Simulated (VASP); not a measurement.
**From an unnamed-code input to VASP: CdTe (strained zincblende)**

Unnamed-code input

```yaml
crystal:
  lattice:
    - [0.1588537305, 3.307610642, 3.307610642]
    - [3.307610642, 0.1588537305, 3.307610642]
    - [3.307610642, 3.307610642, 0.1588537305]
  atoms:
    - { symbol: Cd, position: [0.0049887024, 0.0049887024, 0.0049887024] }
    - { symbol: Te, position: [0.2450112976, 0.2450112976, 0.2450112976] }
kpoints:
  mp_grid: { grid: [6, 6, 6] }
  band_path:
    path:
      - [0.0, 0.0, 0.0]
      - [-0.5, -0.5, 0.0]
      - [-0.375, -0.375, 0.25]
      - [-0.375, 0.0, 0.375]
      - [0.0, 0.0, 0.5]
      - [-0.5, -0.25, 0.25]
    npoints: 1
hamiltonian:
  xc: r2scan
scf:
  occupations: { method: fixed }
  n_extra_bands: 4
output:
  forces: true
  stress: true
  eigenvalues: true
```

**Question.** Translate this input to VASP.

**Answer.** 

INCAR

```
PREC = Accurate
IBRION = -1
METAGGA = R2SCAN
LWAVE = .FALSE.
SIGMA = 0.01
NELM = 120
EDIFF = 1E-7
NSW = 0
ISIF = 2
ENCUT = 520
NBANDS = 16
LCHARG = .FALSE.
ALGO = Normal
LREAL = .FALSE.
ISMEAR = 0
LASPH = .TRUE.
```

KPOINTS

```
KPOINTS created by Atomic Simulation Environment
0
Gamma
6 6 6
0 0 0
```

KPOINTS_OPT

```
special points
6
Reciprocal
0.0000000000 0.0000000000 0.0000000000 1
-0.5000000000 -0.5000000000 0.0000000000 1
-0.3750000000 -0.3750000000 0.2500000000 1
-0.3750000000 0.0000000000 0.3750000000 1
0.0000000000 0.0000000000 0.5000000000 1
-0.5000000000 -0.2500000000 0.2500000000 1
```

POSCAR

```
Cd Te
 1.0000000000000000
     0.1588537305000000    3.3076106420000002    3.3076106420000002
     3.3076106420000002    0.1588537305000000    3.3076106420000002
     3.3076106420000002    3.3076106420000002    0.1588537305000000
 Cd  Te
   1   1
Cartesian
  0.0337938445438481  0.0337938445438481  0.0337938445438481
  1.6597249090811528  1.6597249090811528  1.6597249090811528
```

VASP ran with the recommended PBE PAW datasets (18 valence electrons in the cell). Other inputs would serve too.

|  | unnamed code | VASP |
| --- | --- | --- |
| gap between bands v and c | 1.08 eV | 1.07 eV |
| least direct gap | 1.08 eV | 1.07 eV |
| pressure | 2.1 GPa | 2.2 GPa |

Each program uses its own PAW datasets. VASP's cell holds 18 valence electrons and the unnamed code's 36. The unnamed code's stress includes a Pulay correction; VASP's doesn't.

The r2SCAN single point behind this (2 atoms in its input) took 2.1 min of wall time on one MPI rank of Intel Xeon Platinum 8488C. Command: `mpirun -np 1 vasp_std`. The host was shared with other jobs.
